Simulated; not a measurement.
**Structure optimisation: tantalum, beta-Sn type**

The calculation used DFT, RPBE, plane waves (420 eV) with PAW, scalar-relativistic. (PAW data from PBE, frozen cores regenerated.)

k-point mesh 13×13×9, Fermi-Dirac smearing 0.1 eV, no spin polarisation. Cell and atoms relax.

Starting structure:

```yaml
crystal:
  lattice:
    - [-2.5897358194, 2.5897358194, 1.4139957574]
    - [2.5897358194, -2.5897358194, 1.4139957574]
    - [2.5897358194, 2.5897358194, -1.4139957574]
  atoms:
    - { symbol: Ta, position: [0.0, 0.0, 0.0] }
    - { symbol: Ta, position: [0.75, 0.25, 0.5] }
hamiltonian:
  xc: rpbe
  pseudopotentials:
    kind: paw
    paw:
      Ta: "pseudopotentials/Ta.paw"
basis:
  ecutwfc: 420
  fft_grid_basis: typed
kpoints:
  mp_grid: { grid: [13, 13, 9], shift: [0, 0, 0] }
magnetization:
  spin_polarized: false
scf:
  occupations: { method: fermi_dirac, width: 0.1 }
relax:
  max_steps: 60
  f_tol: 0.01
  cell: {}
```

Q: The pressure at the start is 9.4 GPa. By how much does the volume change?

A: From 18.97 to 19.02 Å³ per atom, 0.3 %. The final cell has a = 2.910 Å, b = 5.226 Å, c = 10.007 Å.

The cell has left the beta-Sn structure type; it ends in Fddd.

Q: How much energy does the relaxation gain?

A: 669.3 meV per atom.

Path of the relaxation (the plane waves are chosen anew near the end, which can shift the energy a little):

```csv
step,E − E(final) (meV/atom),V (Å³/atom),P (GPa),max force (eV/Å)
0,669.29,18.967,9.37,0.001
1,635.01,19.996,0.45,0.001
2,633.88,20.067,-0.06,0.002
3,620.00,20.265,-1.58,0.005
4,554.78,20.263,-2.58,0.002
5,435.23,19.995,-2.71,0.008
6,304.30,19.585,-1.94,0.008
7,194.86,18.993,1.08,0.008
8,102.10,18.619,3.40,0.012
9,40.96,18.455,4.15,0.012
10,37.59,19.472,-5.77,0.040
11,28.65,18.592,2.86,0.014
12,26.07,18.865,0.09,0.004
13,25.99,18.866,0.00,0.008
14,4.12,18.866,1.41,0.008
15,0.37,18.986,0.39,0.012
16,0.08,19.023,-0.02,0.007
17,0.07,19.020,0.00,0.001
18,0.00,19.020,0.01,0.001
```

The k-point mesh keeps fewer symmetry operations than the starting structure has, so the cell can leave it.

Cost: the RPBE relaxation behind this (2 atoms in its input) took 2.1 min of wall time on 2 threads (processor not recorded). The program was a development build.
